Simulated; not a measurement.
Level of theory: DFT PBE, scalar-relativistic, plane waves, PAW. All cells share a 420 eV cutoff and Γ-centred k meshes spaced at most about 0.3 Å⁻¹ (about 0.25 or finer for metals, 2π included). No spin polarisation.

All energies are static (0 K, no zero-point motion).

**Question.** Order these relaxed structures of Si₅C by energy, lowest first, with the energy over the lowest of them.
1.

Space group P2_1 (No. 4). a = 5.370 Å, b = 4.878 Å, c = 6.961 Å, α = 90.00°, β = 90.09°, γ = 90.00°
```tsv
atom	site	symmetry	x	y	z
Si	2a	1	0.9978	0.7617	0.5319
Si	2a	1	0.8695	0.3896	0.1500
Si	2a	1	0.9926	0.8815	0.1795
Si	2a	1	0.5728	0.7020	0.6594
Si	2a	1	0.5354	0.8258	0.1282
C	2a	1	0.4843	0.9393	0.8673
```

2.

Space group P6/mmm (No. 191). a = 4.436 Å, b = 4.436 Å, c = 4.713 Å, α = 90.00°, β = 90.00°, γ = 120.00°
| atom | site | symmetry | x | y | z |
| --- | --- | --- | --- | --- | --- |
| Si | 2c | -6m2 | 0.3333 | 0.6667 | 0.0000 |
| Si | 2d | -6m2 | 0.3333 | 0.6667 | 0.5000 |
| Si | 1b | 6/mmm | 0.0000 | 0.0000 | 0.5000 |
| C | 1a | 6/mmm | 0.0000 | 0.0000 | 0.0000 |

3.

Space group P-6m2 (No. 187). a = 2.889 Å, b = 2.889 Å, c = 10.681 Å, α = 90.00°, β = 90.00°, γ = 120.00°
```tsv
atom	site	symmetry	x	y	z
Si	2h	3m.	0.3333	0.6667	0.6139
Si	1c	-6m2	0.3333	0.6667	0.0000
Si	2i	3m.	0.6667	0.3333	0.8110
C	1f	-6m2	0.6667	0.3333	0.5000
```

4.

Space group P-62m (No. 189). a = 4.444 Å, b = 4.444 Å, c = 4.524 Å, α = 90.00°, β = 90.00°, γ = 120.00°
| atom | site | symmetry | x | y | z |
| --- | --- | --- | --- | --- | --- |
| Si | 2c | -6.. | 0.3333 | 0.6667 | 0.0000 |
| Si | 3g | m2m | 0.6738 | 0.6738 | 0.5000 |
| C | 1a | -62m | 0.0000 | 0.0000 | 0.0000 |

**Answer.** 1 (0 meV/atom), 3 (228 meV/atom), 2 (435 meV/atom), 4 (688 meV/atom). Counting Si atoms around C (those within 1.25 times the shortest such distance or 1.15 times the sum of covalent radii, 1.27 where that leaves under three; the shortest distance is added where it exceeds 1.18 times the sum of covalent radii): cell 1 has C 4; cell 3 has C 6; cell 2 has C 8 from 2.4 Å; cell 4 has C 12 from 2.6 Å. Cell 1 holds Si–Si bonds in all directions (shortest 2.41 Å); cell 3 holds Si–Si pairs (shortest 2.43 Å); cell 2 holds Si–Si chains (shortest 2.36 Å); cell 4 holds Si–Si nets (shortest 2.51 Å). Origin: cell 1, invented, then shaken at random and relaxed again; cell 2, cell 3 and cell 4, invented. Even the lowest of the cells shown lies +0.41 eV/atom against the elements.

Cells relaxed within their symmetry can be saddle points. Some structure types and database cells were kept out of the candidates from the start, so a known form may be missing.
